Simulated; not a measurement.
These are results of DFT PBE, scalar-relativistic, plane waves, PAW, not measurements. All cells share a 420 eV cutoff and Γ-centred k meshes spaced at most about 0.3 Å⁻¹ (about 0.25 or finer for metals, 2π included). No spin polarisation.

Temperature and zero-point effects are left out.

Problem. Order these relaxed structures of AlGa3Sb2 by energy, lowest first, with the energy over the lowest of them.
A.

```
Al Ga Sb
1.0
     4.27159    0.00000    0.00000
    -2.13579    3.69930    0.00000
     0.00000    0.00000   10.96193
Al Ga Sb
1 3 2
Direct
  0.33333 0.66667 0.67696
  0.00000 0.00000 0.24597
  0.66667 0.33333 0.58049
  0.33333 0.66667 0.90830
  0.00000 0.00000 0.00150
  0.66667 0.33333 0.33678
```

B.

```
Al Ga Sb
1.0
     4.12052    0.00000    0.00000
    -2.06026    3.56848    0.00000
     0.00000    0.00000    9.62883
Al Ga Sb
1 3 2
Direct
  0.33333 0.66667 0.58602
  0.66667 0.33333 0.42082
  0.66667 0.33333 0.08375
  0.33333 0.66667 0.91908
  0.00000 0.00000 0.74012
  0.00000 0.00000 0.25022
```

Solution. B (0 meV/atom), A (17 meV/atom). Forms: B P3m1; A P3m1. Counting Sb atoms around Al and Ga (those within 1.25 times the shortest such distance or 1.15 times the sum of covalent radii; the shortest distance is added where it is long for a bond; a slash parts the counts of unlike sites): B has Al 3, Ga 3; A has Al 6 from 4.3 Å, Ga 1/3/4. Both come from invented guesses. Even the lowest of the cells shown lies +0.05 eV/atom against the elements.

For metals, differences of a few meV/atom aren't resolved. These runs have no spin–orbit coupling, which can matter for Sb. Cells relaxed within their symmetry can be saddle points. Some candidate types were left out of the draw beforehand, so a known form may be missing.
